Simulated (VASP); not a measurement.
# Mn (P6_3/mmc) in VASP: further runs, part 2 of 2

VASP 6.6.1. Earlier steps stand in the parts before.

## Step 3: Relaxation of cell and atoms, PBEsol

INCAR

```
  ALGO = Fast
  EDIFF = 1E-6
  EDIFFG = -0.005
  ENCUT = 600
  GGA = PS
  IBRION = 2
  ISIF = 3
  ISMEAR = 0
  LASPH = T
  LCHARG = F
  LREAL = F
  LWAVE = F
  NELM = 100
  NSW = 100
  PREC = Accurate
  SIGMA = 0.1
```

KPOINTS

```
k-points
0
Gamma
  21 21 10
```

POSCAR

```
Mn
1.0
    2.4511490406     -0.0000002856      0.0000000000
   -1.2255742730      2.1227574804      0.0000000000
    0.0000000000      0.0000000000      3.9656174133
Mn
2
Direct
    0.0000000000      0.0000000000      0.0000000000
    0.3333333333      0.6666666667      0.5000000000
```

Potentials or basis: VASP PAW PBE potentials, release 64 (Mn_pv).

Command:

```console
> cat potpaw_PBE.64/Mn_pv/POTCAR > POTCAR
> mpirun -np 1 vasp_std > vasp.out
```

OUTCAR:

```text
EDIFF = 1E-6
   EDIFFG = -0.005
   ENCUT = 600
   GGA = PS
   IBRION = 2
   ISIF = 3
   ISMEAR = 0
   LASPH = T
   LREAL = F
   NELM = 100
   NSW = 100
   PREC = Accurate

 ion  position               nearest neighbor table
   1  0.000  0.000  0.000-   2 2.44   2 2.44   2 2.44   2 2.44   2 2.44   2 2.44
   2  0.333  0.667  0.500-   1 2.44   1 2.44   1 2.44   1 2.44   1 2.44   1 2.44

  LATTYP: Found a hexagonal cell.
 ALAT       =     2.4511490406
 C/A-ratio  =     1.6178605820

  Lattice vectors:

 A1 = (   2.4511490406,  -0.0000002856,   0.0000000000)
 A2 = (  -1.2255742730,   2.1227574804,   0.0000000000)
 A3 = (   0.0000000000,   0.0000000000,   3.9656174133)

Analysis of symmetry for initial positions (statically):
=====================================================================
 Subroutine PRICEL returns:
 Original cell was already a primitive cell.

 Routine SETGRP: Setting up the symmetry group for a
 hexagonal supercell.

 Subroutine GETGRP returns: Found 24 space group operations
 (whereof 12 operations were pure point group operations)
 out of a pool of 24 trial point group operations.

The static configuration has the point symmetry D_3h.
 The point group associated with its full space group is D_6h.

Analysis of symmetry for dynamics (positions and initial velocities):
=====================================================================
 Subroutine PRICEL returns:
 Original cell was already a primitive cell.

 Routine SETGRP: Setting up the symmetry group for a
 hexagonal supercell.

 Subroutine GETGRP returns: Found 24 space group operations
 (whereof 12 operations were pure point group operations)
 out of a pool of 24 trial point group operations.

The dynamic configuration has the point symmetry D_3h.
 The point group associated with its full space group is D_6h.

[... 127 lines left out ...]
   LEPSILON=     F    determine dielectric tensor
   LRPA    =     F    only Hartree local field effects (RPA)
 conjugate gradient relaxation of ions
 non-spin polarized calculation
 RMM-DIIS sequential band-by-band and
 Gauss-broadening in eV      SIGMA  =   0.10
  energy-cutoff  :      600.00
  volume of cell :       20.63
 maximum number of plane-waves:       705
 NGX is ok and might be reduce to    20
   NGX =  9   NGY =  9   NGZ = 15

--------------------------------------- Ionic step        1  -------------------------------------------

 number of electron      26.0000003 magnetization

 Free energy of the ion-electron system (eV)
  ---------------------------------------------------
  ext. energy  EPLUGINS =         0.00000000
  ---------------------------------------------------
  free energy    TOTEN  =       -19.42134465 eV

  energy without entropy =      -19.40703849  energy(sigma->0) =      -19.41419157

------------------------ aborting loop because EDIFF is reached ----------------------------------------

  FORCE on cell =-STRESS in cart. coord.  units (eV):
  Direction    XX          YY          ZZ          XY          YZ          ZX
  --------------------------------------------------------------------------------------
  -------------------------------------------------------------------------------------
  Total       -0.0111817     -0.0111817     -0.0509045      0.0000000     -0.0000000     -0.0000000
  in kB       -0.8682368     -0.8682368     -3.9526298      0.0000000     -0.0000000     -0.0000000
  external PRESSURE =      -1.8963678 kB  Pullay stress =       0.0000000 kB
[... 275 lines left out ...]
--------------------------------------- Ionic step        9  -------------------------------------------

 number of electron      26.0000003 magnetization

 Free energy of the ion-electron system (eV)
  ---------------------------------------------------
  ext. energy  EPLUGINS =         0.00000000
  ---------------------------------------------------
  free energy    TOTEN  =       -19.42134791 eV

  energy without entropy =      -19.40702483  energy(sigma->0) =      -19.41418637

 E-fermi :  10.7730     XC(G=0): -14.4360

 val. band max:       10.7730265839   @ k =   0.4286   0.0952   0.2000
 cond. band min:      10.7775670079   @ k =   0.0476   0.0000   0.0000
 fundamental gap:      0.0045404240
 Fermi energy:        10.7730278526

 k-point     1 :       0.0000    0.0000    0.0000
  band No.  band energies     occupation
      1     -37.4183      2.00000
      2     -36.6536      2.00000
      3     -36.6536      2.00000
      4     -36.5335      2.00000
      5     -36.5335      2.00000
      6     -36.5223      2.00000
[... 457 lines left out ...]
      4     -36.7386      2.00000
      5     -36.6065      2.00000
      6     -36.5929      2.00000
[... 9 lines left out ...]
     16      11.6908      0.00000
     17      12.6987      0.00000

 [... further k-points ...]

------------------------ aborting loop because EDIFF is reached ----------------------------------------

  FORCE on cell =-STRESS in cart. coord.  units (eV):
  Direction    XX          YY          ZZ          XY          YZ          ZX
  --------------------------------------------------------------------------------------
  -------------------------------------------------------------------------------------
  Total       -0.0007587     -0.0007587      0.0033823      0.0000000      0.0000000     -0.0000000
  in kB       -0.0588855     -0.0588855      0.2625236      0.0000000      0.0000000     -0.0000000
  external PRESSURE =       0.0482509 kB  Pullay stress =       0.0000000 kB
[... 17 lines left out ...]
  FREE ENERGIE OF THE ION-ELECTRON SYSTEM (eV)
  ---------------------------------------------------
  free  energy   TOTEN  =       -19.4213479088 eV

  energy  without entropy=      -19.4070248267  energy(sigma->0) =      -19.41418637

 reached required accuracy - stopping structural energy minimisation
```

Run time: 3 min. Hardware: 1 thread of AMD EPYC 9R45 (Zen 5), shared host; peak memory 0.19 GiB.

What came out:

| Quantity | Value |
| --- | --- |
| Free energy | -19.4213 eV |
| Relaxed volume | 10.32 Å³/atom |
| Relaxed cell | a = 2.452 Å, b = 2.452 Å, c = 3.964 Å, α = 90.00°, β = 90.00°, γ = 120.00° |
| Space group after relaxing (to 0.05 Å) | P6_3/mmc (No. 194) |
| Energy gained by relaxing | 0.0 meV/atom |
| Ionic steps | 9 |
| Pressure after relaxing | 0.0 GPa |
| Band gap on the k mesh | none (metal or under the smearing width) |

Final structure:
```
Mn
1.0
     2.45216    0.00000    0.00000
    -1.22608    2.12364    0.00000
     0.00000    0.00000    3.96392
Mn
2
Direct
  0.00000 0.00000 0.00000
  0.33333 0.66667 0.50000
```

Levels at points of the mesh, in eV from the Fermi level:
```
           k point  band 11  band 12  band 13  band 14  band 15  band 16
(0.00, 0.00, 0.00)    -1.01    -0.50    -0.50     0.04     0.04     0.81
(0.00, 0.00, 0.50)    -1.09    -1.09    -1.09    -1.09     1.26     1.26
```

Caveat: the PAW data sets were made with another functional, which shifts forces and pressure a little; the run has no spin polarisation. Spin polarisation is off, so any magnetic state and its effect on volume and gap are missing.

## Step 4: Single point, PBEsol, collinear spin, typed start

This run uses another cell than the first one, of 10.75 Å³/atom, 1.042 times its volume.

INCAR

```
SYSTEM = Mn
  ALGO = Fast
  EDIFF = 1E-6
  ENCUT = 520
  GGA = PS
  ISIF = 2
  ISMEAR = 0
  ISPIN = 2
  LASPH = .True.
  LCHARG = .True.
  LELF = .True.
  LMAXMIX = 4
  LORBIT = 11
  LREAL = .False.
  LVHAR = .True.
  LWAVE = .False.
  MAGMOM = 4 4
  NBANDS = 24
  NELM = 150
  PREC = Accurate
  SIGMA = 0.1
```

KPOINTS

```
k-points
0
Gamma
  9 9 4
  0 0 0
```

POSCAR

```
Mn
1.0
    2.4775930000      0.0000000000      0.0000000000
   -1.2387960000      2.1456580000      0.0000000000
    0.0000000000      0.0000000000      4.0458920000
Mn
2
Direct
    0.0000000000      0.0000000000      0.0000000000
    0.3333333300      0.6666666700      0.5000000000
```

Command:

```console
> cat potpaw_PBE.64/Mn_pv/POTCAR > POTCAR
> mpirun -np 1 vasp_std > vasp.out
```

Run time: 19 s. Hardware: 1 thread of AMD EPYC 9R45 (Zen 5), shared host; peak memory 0.12 GiB.

It converged, with:

| Item | Value |
| --- | --- |
| Free energy | -19.3835 eV |
| Pressure | -11.5 GPa |
| Band gap on the k mesh | none (metal or under the smearing width) |
| Net moment | 0.00 μB per cell |
| Valence electrons inside the program's atomic spheres | Mn 11.99 |

Stress tensor (GPa, compression positive):
```
-10.44   0.00   0.00
  0.00 -10.44   0.00
  0.00   0.00 -13.71
```

Levels at points of the mesh, in eV from the Fermi level:
Spin up:
```tsv
k point	band 9	band 10	band 11	band 12	band 13	band 14	band 15	band 16	band 17	band 18
(0.00, 0.00, 0.00)	-1.03	-0.94	-0.94	-0.49	-0.49	0.08	0.08	0.62	1.60	1.60
(0.00, 0.00, 0.50)	-1.58	-1.58	-1.01	-1.01	-1.01	-1.01	1.18	1.18	1.18	1.18
```
Spin down:
```
           k point  band 9  band 10  band 11  band 12  band 13  band 14  band 15  band 16  band 17  band 18
(0.00, 0.00, 0.00)   -1.03    -0.94    -0.94    -0.49    -0.49     0.08     0.08     0.62     1.60     1.60
(0.00, 0.00, 0.50)   -1.58    -1.58    -1.01    -1.01    -1.01    -1.01     1.18     1.18     1.18     1.18
```

Caveat: the k mesh is coarse (spacing up to 0.39 Å⁻¹), so the values aren't converged; the starting moments collapsed, and a magnetic state may lie lower; the PAW data sets were made with another functional, which shifts forces and pressure a little.
